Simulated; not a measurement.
Ta₂Al₅ under compression: one row to predict

The cell was found from a proposed guess, not taken from experiment.

All numbers below come from DFT PBE, scalar-relativistic, plane waves, PAW. Plane waves to 420 eV, a 10×10×6 mesh through Γ for the 7-atom cell and 0.10 eV Gaussian smearing; no spin polarisation.

```cif
data_structure
_symmetry_space_group_name_H-M 'C2/m'
_symmetry_Int_Tables_number 12
_cell_length_a 9.5034
_cell_length_b 3.8370
_cell_length_c 6.2819
_cell_angle_alpha 90.000
_cell_angle_beta 96.368
_cell_angle_gamma 90.000
_cell_volume 227.65
loop_
_atom_site_label
_atom_site_type_symbol
_atom_site_symmetry_multiplicity
_atom_site_Wyckoff_symbol
_atom_site_fract_x
_atom_site_fract_y
_atom_site_fract_z
_atom_site_occupancy
Ta1 Ta 4 i 0.93475 0.50000 0.28121 1
Al1 Al 4 i 0.85439 0.00000 0.57523 1
Al2 Al 4 i 0.71842 0.00000 0.14467 1
Al3 Al 2 a 0.00000 0.00000 0.00000 1
```

The cell was set to several volumes, with shape and atoms relaxed at each where symmetry leaves them free. Pressure is positive in compression, and energies count from the lowest row. No row has a gap on its mesh.

```tsv
row	V (Å³/atom)	P (GPa)	ΔE (meV/atom)
1	14.310	21.74	118.8
2	14.798	?	?
3	15.285	9.22	26.6
4	15.773	4.26	6.3
5	16.261	0.00	0.0
6	16.749	-3.64	5.7
7	17.237	-6.75	21.7
8	17.887	-10.20	56.4
```

Question: Find B = −V·ΔP/ΔV from rows 4 and 6 and from rows 1 and 3, and from the two its slope B′ and its value B0 at zero pressure.

Answer: Rows 4 and 6 give −(15.773 + 16.749)/2 × (-3.64 − (4.26))/(16.749 − 15.773) = 131.6 GPa at a mean pressure of 0.31 GPa. Rows 1 and 3 give −(14.310 + 15.285)/2 × (9.22 − (21.74))/(15.285 − 14.310) = 190.0 GPa at a mean pressure of 15.48 GPa. So B′ = (190.0 − 131.6)/(15.48 − (0.31)) = 3.85 and B0 = 131.6 − 3.85 × (0.31) = 130.4 GPa. A third-order Birch–Murnaghan fit to all the energies gives B0 = 130.8 GPa and B′ = 4.1.

Question: Estimate the pressure and energy of row 2.

Answer: From row 5, V0 = 16.261 × (1 + (0.00)/130.4) = 16.261 Å³/atom. Murnaghan's form P = (B0/B′)·[(V0/V)^B′ − 1] gives (130.4/3.85) × [(16.261/14.798)^3.85 − 1] = 14.82 GPa; the computed pressure is 14.99 GPa, so the estimate is off by -0.17 GPa. The work of compression from row 3, with the mean of the two pressures, gives ΔE = 26.6 + (14.82 + 9.22)/2 × (15.285 − 14.798)/160.2 × 1000 = 63.1 meV/atom (1 eV/Å³ = 160.2 GPa); the computed value is 63.2 meV/atom.

These runs have no spin–orbit coupling, which can matter for Ta. All volumes keep the k mesh of the relaxed cell. A later test with randomly moved atoms came back to the same energy, though modes that don't fit the test's cell weren't probed.

Wall-clock times with 7 atoms in the input, where recorded: PBE cell relaxation (2 runs), 26 s to 2.4 min each; PBE fixed-volume relaxation (7 runs), 94 s to 2.1 min each. They ran on one thread of Intel Xeon Platinum 8259CL (Skylake/Cascade Lake). Launch command: `dft run input.yaml --threads 1 --pin off --max-ram 2560MiB --backend cpu --events-out ev --progress --plain --runs-dir out`. This isn't a like-for-like benchmark. The hosts were shared, and the program was a development build.
